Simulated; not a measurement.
Level of theory: DFT PBE, scalar-relativistic, plane waves, PAW. All cells share a 420 eV cutoff and Γ-centred k meshes spaced at most about 0.3 Å⁻¹ (about 0.25 or finer for metals, 2π included). No spin polarisation.

These are static total energies at zero pressure.

Problem. Which of these relaxed structures of Sn₂As₃ is the lowest in energy?
A.

```xyz
5
Lattice="5.5840 0.0000 0.0000 -2.7920 4.8359 0.0000 0.0000 0.0000 5.4101" Properties=species:S:1:pos:R:3 pbc="T T T"
Sn    0.0000    3.2239    0.0000
Sn    2.7920    1.6120    0.0000
As    2.7920    0.0000    2.7051
As   -1.3960    2.4180    2.7051
As    1.3960    2.4180    2.7051
```

B.

```xyz
10
Lattice="6.6228 0.0000 0.0000 0.0000 6.6228 0.0000 0.0000 0.0000 6.6228" Properties=species:S:1:pos:R:3 pbc="T T T"
Sn    1.6557    1.6557    1.6557
Sn    1.6557    4.9671    4.9671
Sn    4.9671    4.9671    1.6557
Sn    4.9671    1.6557    4.9671
As    0.0000    3.3114    3.3114
As    0.0000    3.3114    0.0000
As    3.3114    0.0000    3.3114
As    0.0000    0.0000    3.3114
As    3.3114    0.0000    0.0000
As    3.3114    3.3114    0.0000
```

Solution. A. The other, B, lies 39 meV/atom higher. Forms: A P6/mmm; B Pn-3m. Counting As atoms around Sn (those within 1.25 times the shortest such distance or 1.15 times the sum of covalent radii, 1.27 where that leaves under three; the shortest distance is added where it exceeds 1.18 times the sum of covalent radii): A has Sn 6 from 3.1 Å; B has Sn 6. Both come from invented guesses. The lowest form computed isn't among them: it has the tetradymite type, space group R-3m (No. 166), 24.2 Å³/atom and lies 246 meV/atom below the best shown. Even the lowest of the cells shown lies +0.27 eV/atom against the elements.

In P6/mmm an odd number of electrons in the primitive cell allows no gap without spin; a larger cell or a magnetic state could open one. Cells relaxed within their symmetry can be saddle points. Some types were kept out of the candidates beforehand, so the set may lack a known form.
